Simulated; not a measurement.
## From a trial cell to the properties of ZrOs (CsCl-type structure)

**The experiment.** The Crystallography Open Database holds a cell as deposited of cubic ZrOs (space group Pm-3m), temperature not stated (1959): a = 3.263 Å, 17.37 Å³/atom.

Level of theory: DFT, PBEsol, scalar-relativistic, no spin polarisation; plane waves to 420 eV with PAW datasets, 10×10×10 k-mesh, Gaussian smearing of 0.05 eV; PAW files: the program's generated set soft_2.

The start was a prototype's sites filled with these elements; the Crystallography Open Database holds the compound in this structure.

The start, 1 % over the database's volume:

```cif
data_structure
_symmetry_space_group_name_H-M 'P 1'
_symmetry_Int_Tables_number 1
_cell_length_a 3.2738
_cell_length_b 3.2738
_cell_length_c 3.2738
_cell_angle_alpha 90.000
_cell_angle_beta 90.000
_cell_angle_gamma 90.000
_cell_volume 35.09
loop_
_atom_site_label
_atom_site_type_symbol
_atom_site_fract_x
_atom_site_fract_y
_atom_site_fract_z
_atom_site_occupancy
Zr1 Zr 0.00000 0.00000 0.00000 1
Os1 Os 0.50000 0.50000 0.50000 1
```

The first steps of the search for zero pressure:

```tsv
run	level	k-mesh	kind	V (Å³/atom)	P (GPa)	gap on the mesh (eV)
1	PBEsol	10×10×10	fixed cell	17.54	-5.5	metal
```

Task: At which volume does PBEsol reach zero pressure?

Result: 17.10 Å³/atom, about 2.5 % under the start.

The steps that followed:

```tsv
run	level	k-mesh	kind	V (Å³/atom)	P (GPa)	E − E(final) (meV/atom)	gap on the mesh (eV)
2	PBEsol	10×10×10	fixed cell	16.90	2.8	1.7	metal
3	PBEsol	10×10×10	fixed cell	17.10	0.0	0.0	metal
```

The cell is relaxed to zero pressure at this level.

The final structure (symmetry read at 0.01 Å). The structure is cubic, space group Pm-3m (No. 221). Conventional cell: a = 3.246 Å, b = 3.246 Å, c = 3.246 Å, α = 90.00°, β = 90.00°, γ = 90.00°. Zr (site symmetry m-3m) is surrounded by 8 Os at 2.81 Å. Os (site symmetry m-3m) is surrounded by 8 Zr at 2.81 Å. (Neighbours are counted to 15 % beyond the shortest distance.)

- At the final geometry the gap, band path included, is zero (metallic).
- The equation of state gives B0 = 228 GPa.
- Against the elements' standard states, run alike and uncorrected, the formation energy is -0.53 eV/atom.

**Comparison.** The computed cell (3.246 Å, 17.10 Å³/atom) differs from the database's by −1.5 % in volume, about −0.5 % in length. PBEsol was built to cure PBE's overestimate of volumes, and the static lattice lacks thermal expansion. Spin–orbit coupling, left out, also moves the volume of such heavy elements' compounds.

These numbers lack spin–orbit coupling.

Cost: 8 of the runs behind this (PBEsol single point; inputs of 2 atoms) took 1.2 to 4.2 s of wall time each (median 1.2 s), on 4 threads of Arm Neoverse N1. Launch command: `dft run input.yaml --threads 4 --pin off --max-ram 4096MiB --backend cpu --events-out ev --progress --plain --runs-dir out`. The hosts were shared, and the program was a development build.
